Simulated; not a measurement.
All numbers below come from DFT PBE, scalar-relativistic, plane waves, PAW. Settings: cutoff 420 eV, Γ-centred meshes spaced at most about 0.3 Å⁻¹ (2π included), Gaussian smearing. No spin polarisation.

Each guess is relaxed in cell and atoms at zero pressure, on a coarse mesh first where it starts far from rest and then on a converged one. The steps can't lower the symmetry of the start, but it can rise. Energies are static (0 K, no zero-point motion).

Two unrelaxed guesses for Al₂B₃N₅:

Guess 1.

```xyz
10
Lattice="2.2750 -6.5675 0.0000 2.2750 6.5675 0.0000 -1.5167 0.0000 3.5411" Properties=species:S:1:pos:R:3 pbc="T T T"
Al    0.3033   -2.6270    3.5376
Al    0.3033    2.6270    3.5376
B     2.5784    1.3135    3.5376
B     0.3033    0.0000    3.5376
B     2.5784   -1.3135    3.5376
N    -0.4550    1.3135    3.5351
N     1.8200    0.0000    3.5351
N    -0.4550   -1.3135    3.5351
N     1.8200   -2.6270    3.5351
N     1.8200    2.6270    3.5351
```

Guess 2.

```xyz
10
Lattice="4.2661 0.0000 0.0000 -1.1838 4.3387 0.0000 -0.7148 -1.3571 5.7170" Properties=species:S:1:pos:R:3 pbc="T T T"
Al    0.0001    2.3317    1.1436
Al    1.1839    0.3248    2.2870
B     1.1839    2.6566    3.4304
B     2.3677    0.6497    4.5737
B    -1.1837    4.3386    0.0002
N     2.7621    1.5354    5.7169
N     0.3945    0.8856    1.1433
N     0.3945    3.2174    2.2867
N     1.5783    1.2105    3.4301
N     2.7621   -0.7964    4.5735
```

Question: Do they relax into the same structure? If not, which is lower?

Answer: No. Guess 2 ends lower, by 186 meV/atom. Guess 1: Cm at 10.6 Å³/atom → Cm at 10.8 Å³/atom; Guess 2: P1 at 10.6 Å³/atom → C2 at 9.7 Å³/atom. Counting N atoms around Al and B (those within 1.25 times the shortest such distance or 1.15 times the sum of covalent radii), the end of guess 1 has Al 3, B 3 and the end of guess 2 has Al 4, B 3. End of guess 1. Conventional cell: a = 4.641 Å, b = 14.171 Å, c = 3.831 Å, β = 120.9°. Al is surrounded by 3 N at 1.78–1.81 Å; B on a site of symmetry 1 has 3 N at 1.46–1.49 Å; N on a site of symmetry 1 is surrounded by 2 B at 1.45–1.46 Å and 1 Al at 1.78 Å; 3 more sites not described. End of guess 2. Conventional cell: a = 13.347 Å, b = 4.564 Å, c = 3.286 Å, β = 104.0°. Al has 4 N at 1.82–1.95 Å; B on a site of symmetry 1 has 3 N at 1.44–1.52 Å; N on a site of symmetry 1 is surrounded by 2 B at 1.44 Å and 1 Al at 1.82 Å; 3 more sites not described.

Ends held by symmetry can be saddle points. No dispersion correction is applied, so the spacing and binding between layers, chains or molecules are poorly described (Cm), and this can change margins and order among such cells.
